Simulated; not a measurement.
Geometry optimisation, DFT PBE-D3(BJ), scalar-relativistic, plane waves, PAW.

The input (input.yaml):

```yaml
crystal:
  lattice:
    - [4.58, 0.0, 0.0]
    - [3.435, 5.949595, 0.0]
    - [0.0, 0.0, 17.382645]
  atoms:
    - { symbol: Be, position: [-0.1666667, 0.2222222, 0.0575286] }
    - { symbol: Be, position: [0.3333333, 0.2222222, 0.0575286] }
    - { symbol: Be, position: [-0.1666667, 0.5555556, 0.0575286] }
    - { symbol: Be, position: [0.3333333, 0.5555556, 0.0575286] }
    - { symbol: Be, position: [-0.1666667, 0.8888889, 0.0575286] }
    - { symbol: Be, position: [0.3333333, 0.8888889, 0.0575286] }
    - { symbol: Be, position: [0.0, 0.0, 0.1607474] }
    - { symbol: Be, position: [0.5, 0.0, 0.1607474] }
    - { symbol: Be, position: [0.0, 0.3333333, 0.1607474] }
    - { symbol: Be, position: [0.5, 0.3333333, 0.1607474] }
    - { symbol: Be, position: [0.0, 0.6666667, 0.1607474] }
    - { symbol: Be, position: [0.5, 0.6666667, 0.1607474] }
    - { symbol: Be, position: [-0.1666667, 0.2222222, 0.2639662] }
    - { symbol: Be, position: [0.3333333, 0.2222222, 0.2639662] }
    - { symbol: Be, position: [-0.1666667, 0.5555556, 0.2639662] }
    - { symbol: Be, position: [0.3333333, 0.5555556, 0.2639662] }
    - { symbol: Be, position: [-0.1666667, 0.8888889, 0.2639662] }
    - { symbol: Be, position: [0.3333333, 0.8888889, 0.2639662] }
    - { symbol: Be, position: [0.0, 0.0, 0.3671849] }
    - { symbol: Be, position: [0.5, 0.0, 0.3671849] }
    - { symbol: Be, position: [0.0, 0.3333333, 0.3671849] }
    - { symbol: Be, position: [0.5, 0.3333333, 0.3671849] }
    - { symbol: Be, position: [0.0, 0.6666667, 0.3671849] }
    - { symbol: Be, position: [0.5, 0.6666667, 0.3671849] }
    - { symbol: O, position: [0.7402132, 0.3319438, 0.4390957] }
basis:
  ecutwfc: 420.0
kpoints:
  mp_grid: { grid: [4, 3, 1] }
hamiltonian:
  xc: pbe
  dispersion: d3bj
scf:
  occupations: { method: gaussian, width: 0.1 }
  lower_state_search: "off"
relax:
  f_tol: 0.03
  max_steps: 60
  adjacent_minimum: "off"
  constraints: [{ sites: [0, 1, 2, 3, 4, 5] }]
output:
  write_density: true
  write_potential: true
  elf: true
  volumetric_format: npy
```

Run as:

```bash
$ dft run input.yaml --threads 1 --pin off --max-ram 3072MiB --backend cpu --events-out ev --progress --plain --runs-dir out
```

**Question.** Where does it end, and by what steps?

**Answer.** It converged. Limits of this set-up: coarse k mesh, thin slab, slab without dipole correction. After 9 steps the energy has fallen by 1.493 eV; O25 moved furthest, 0.76 Å. Joined: Be19–O25.

```
step  energy less start (eV)  largest force component (eV/Å)  accepted
   0                  0.0000                           3.300       yes
   1                 -0.5033                           2.179       yes
   2                 -0.8197                           0.965       yes
   3                 -1.0977                           1.336       yes
   4                 -1.3933                           0.757       yes
   5                 -1.4238                           0.425       yes
   6                 -1.4806                           0.143       yes
   7                 -1.4925                           0.059       yes
   8                 -1.4933                           0.034       yes
   9                 -1.4935                           0.005       yes
```

```xyz
25
Lattice="4.5800 0.0000 0.0000 3.4350 5.9496 0.0000 0.0000 0.0000 17.3826" Properties=species:S:1:pos:R:3
Be 0.000 1.322 1.000
Be 2.290 1.322 1.000
Be 1.145 3.305 1.000
Be 3.435 3.305 1.000
Be 2.290 5.289 1.000
Be 4.580 5.289 1.000
Be -0.012 -0.020 2.795
Be 2.291 -0.005 2.805
Be 1.161 1.983 2.806
Be 3.421 1.981 2.792
Be 2.291 3.954 2.792
Be 4.575 3.947 2.804
Be -0.007 1.323 4.475
Be 2.313 1.319 4.650
Be 1.123 3.351 4.613
Be 3.452 3.281 4.587
Be 2.333 5.292 4.578
Be 4.556 5.343 4.547
Be -0.006 -0.084 6.542
Be 2.285 -0.157 6.251
Be 1.156 2.037 6.511
Be 3.422 2.061 6.517
Be 2.283 3.974 6.395
Be 4.559 4.053 6.319
O 4.576 1.313 7.256
```

Time of the run: 2.5 min on 1 thread of Arm Neoverse V1, with other jobs on the host, peak memory 0.6 GiB.
